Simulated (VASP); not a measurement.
System: ZnO (zinc blende type), 2 atoms in the cell.

```
CELL_PARAMETERS angstrom
0.00000 2.31000 2.31000
2.31000 0.00000 2.31000
2.31000 2.31000 0.00000
ATOMIC_POSITIONS crystal
Zn 0.00000 0.00000 0.00000
O 0.25000 0.25000 0.25000
```

Theory: VASP 6.6.1, HSE06, plane waves, standard recommended PAW potentials.

Cutoff 520 eV; orbitals from an earlier step on the same cell; potentials Zn O; PREC = Accurate; HFSCREEN = 0.208; HFRCUT = 0; PRECFOCK = Normal; k-mesh 6×6×6 Γ-centred; Fermi–Dirac smearing of 0.02 eV; no spin polarisation.

Question: How large is the gap on this mesh, is it direct, and where do the band edges lie (fractions of the reciprocal vectors of this cell)?

Answer: 2.27 eV, direct at (0.000, 0.000, 0.000).

Question: List the levels near the gap at (0.000, 0.000, 0.000), (0.167, 0.167, 0.000), (0.333, 0.167, 0.000), (0.500, 0.167, 0.000), (0.500, 0.333, 0.000), in eV from the top of the valence band (v1 is the highest filled band, c1 the lowest empty one).

Answer: 
```json
{"k": "(0.000, 0.000, 0.000)", "v4": "-5.51", "v3": "0.00", "v2": "0.00", "v1": "0.00", "c1": "2.27", "c2": "15.36", "c3": "15.36"}
{"k": "(0.167, 0.167, 0.000)", "v4": "-5.47", "v3": "-1.35", "v2": "-0.52", "v1": "-0.52", "c1": "4.22", "c2": "13.55", "c3": "15.41"}
{"k": "(0.333, 0.167, 0.000)", "v4": "-5.44", "v3": "-2.83", "v2": "-1.00", "v1": "-0.97", "c1": "6.00", "c2": "11.82", "c3": "14.04"}
{"k": "(0.500, 0.167, 0.000)", "v4": "-5.33", "v3": "-4.53", "v2": "-1.51", "v1": "-1.15", "c1": "7.97", "c2": "9.94", "c3": "13.44"}
{"k": "(0.500, 0.333, 0.000)", "v4": "-5.35", "v3": "-3.69", "v2": "-2.37", "v1": "-1.85", "c1": "7.52", "c2": "10.90", "c3": "12.88"}
```

This cubic structure is a model: it isn't the usual form of the substance at ambient conditions, and such phases are metastable or hypothetical. Potentials made with PBE were used with another functional.

Run time: the VASP run behind this (2 atoms in its input) took 18 min of wall time on one MPI rank (processor not recorded). The command was `vasp_std`. The host was shared with other jobs, which can slow a run.
